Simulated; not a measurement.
Ordered cells of (B,Y)N on the wurtzite lattice

Small ordered supercells, each relaxed with r2SCAN in a plane-wave code; x is the share of Y. They stand for particular orderings, not for the random alloy. Simulated, non-magnetic, generated structures, which need not be known phases.

- YB3N4 (P3m1, 8 atoms): space group P3m1 (No. 156), trigonal; conventional cell a = 2.779 Å, c = 9.770 Å, 8.17 Å³ an atom. B is surrounded by 4 N at 1.58–1.68 Å; B is surrounded by 4 N at 1.50–1.69 Å; B is surrounded by 4 N at 1.57–1.69 Å; Y is surrounded by 4 N at 2.06–2.30 Å; N is surrounded by 4 B at 1.58–1.69 Å; N is surrounded by 1 B at 1.50 Å and 3 Y at 2.06 Å; N is surrounded by 4 B at 1.57–1.69 Å; N is surrounded by 3 B at 1.68 Å and 1 Y at 2.30 Å.
- YB3N4 (Pm, 8 atoms, coordination lost): it is monoclinic, Pm (No. 6); conventional cell a = 4.488 Å, b = 2.640 Å, c = 6.010 Å, β = 91.2°, 8.90 Å³ an atom. Around B lie 3 N at 1.45–1.53 Å; around B lie 3 N at 1.46–1.48 Å; around B lie 4 N at 1.51–1.64 Å; around Y lie 7 N at 2.23–2.70 Å; around N lie 3 B at 1.45–1.61 Å and 1 Y at 2.41 Å; around N lie 2 B at 1.46–1.51 Å and 2 Y at 2.32 Å; around N lie 3 B at 1.53–1.64 Å and 2 Y at 2.70 Å; around N lie 2 B at 1.48 Å and 2 Y at 2.23–2.56 Å.
- YB3N4 (Cm, 8 atoms, coordination lost): it is monoclinic, Cm (No. 8); a = 9.687 Å, b = 2.717 Å, c = 5.327 Å, β = 99.7° in the conventional setting, 8.64 Å³ an atom. B is surrounded by 3 N at 1.43–1.53 Å; B is surrounded by 4 N at 1.60–1.62 Å; N is surrounded by 3 B at 1.43–1.61 Å and 1 Y at 2.38 Å; N is surrounded by 3 B at 1.60–1.64 Å and 2 Y at 2.46 Å; B is surrounded by 4 N at 1.51–1.73 Å; Y is surrounded by 6 N at 2.19–2.46 Å; N is surrounded by 2 B at 1.51–1.62 Å and 2 Y at 2.19 Å; N is surrounded by 3 B at 1.53–1.73 Å and 1 Y at 2.38 Å.
- Y3BN4 (P3m1, 8 atoms, coordination lost): space group P3m1 (No. 156), trigonal; conventional cell a = 3.685 Å, c = 10.732 Å, 15.77 Å³ an atom. B is surrounded by 4 N at 1.39–2.18 Å; Y is surrounded by 4 N at 2.25 Å; Y is surrounded by 5 N at 2.20–2.42 Å; Y is surrounded by 4 N at 2.26 Å; N is surrounded by 1 B at 1.39 Å and 3 Y at 2.20 Å; N is surrounded by 4 Y at 2.25–2.26 Å; N is surrounded by 4 Y at 2.25–2.29 Å; N is surrounded by 3 B at 2.18 Å and 2 Y at 2.26–2.42 Å.
- Y3BN4 (Cm, 8 atoms, coordination lost): space group Cm (No. 8), monoclinic; conventional cell a = 12.072 Å, b = 3.968 Å, c = 6.827 Å, β = 122.2°, 17.29 Å³ an atom. B has 2 N at 1.34–1.36 Å; Y has 4 N at 2.09–2.41 Å; N has 1 B at 1.36 Å and 3 Y at 2.41–2.53 Å; N has 1 B at 1.34 Å and 2 Y at 2.34 Å; Y has 4 N at 2.14–2.34 Å; Y has 4 N at 2.11–2.53 Å; N has 4 Y at 2.21–2.29 Å; N has 3 Y at 2.09–2.14 Å.

d is direct, i indirect.
```csv
cell,x,volume (Å³/atom),"gap, PBE (eV)","gap, r2SCAN (eV)","gap, HSE06 (eV)"
"YB3N4 (P3m1, 8 atoms)",0.250,8.17,0.41 i (K → M),0.58 i (K → M),1.20 i (K → M)
"YB3N4 (Pm, 8 atoms, coordination lost)",0.250,8.90,none (overlap 0.34),none (overlap 0.20),0.26 i (Γ–Z (0.20) → D)
"YB3N4 (Cm, 8 atoms, coordination lost)",0.250,8.64,0.14 i (M₂ → A),0.49 i (M₂ → A),1.31 i (M₂ → A)
"Y3BN4 (P3m1, 8 atoms, coordination lost)",0.750,15.77,0.43 i (L → Γ),0.56 i (L → Γ),1.08 i (L → Γ)
"Y3BN4 (Cm, 8 atoms, coordination lost)",0.750,17.29,1.68 i (A → Γ),1.99 i (A → Γ),2.54 i (A → Γ)
```

**Question.** Which of the orderings at x = 0.250 has the lowest r2SCAN energy?

**Answer.** YB3N4 (Pm, 8 atoms, coordination lost); above it YB3N4 (Cm, 8 atoms, coordination lost) by 25, YB3N4 (P3m1, 8 atoms) by 406 meV an atom.

**Question.** Which of the orderings at x = 0.750 has the lowest r2SCAN energy?

**Answer.** Y3BN4 (Cm, 8 atoms, coordination lost); above it Y3BN4 (P3m1, 8 atoms, coordination lost) by 317 meV an atom.

The runs are scalar-relativistic, without spin-orbit coupling.

Where bands overlap the cell is a metal at that level, and these k meshes limit energies, forces and stress. Overlaps of a few tenths of an eV in semilocal functionals can be an artefact that a hybrid or GW lifts.

Where an edge lies off the special points, it is a point of the mesh or the k point where a search put PBE's edge or least direct gap, reused for the other functionals, whose own edges may lie a little apart.

The meshes of the hybrids are coarse, so their gaps aren't converged to the digits shown.

Wall time of the runs with 8 atoms in the input: PBE band structure (5 runs), 4.5 to 19 s each; r2SCAN single point (5 runs), 8.2 to 35 s each; r2SCAN relaxation (5 runs), 19 s to 1.8 min each; PBE relaxation (5 runs), 32 s to 2.2 min each; HSE06 single point (5 runs), 45 s to 2.6 min each. They ran on 4 threads of various Arm Neoverse and Intel Xeon processors. Launch command: `dft run input.yaml --threads 4 --pin off --max-ram 6451MiB --backend cpu --events-out ev --progress --plain --runs-dir out`. This isn't a like-for-like benchmark. The hosts were shared with other jobs. The program was a development build.
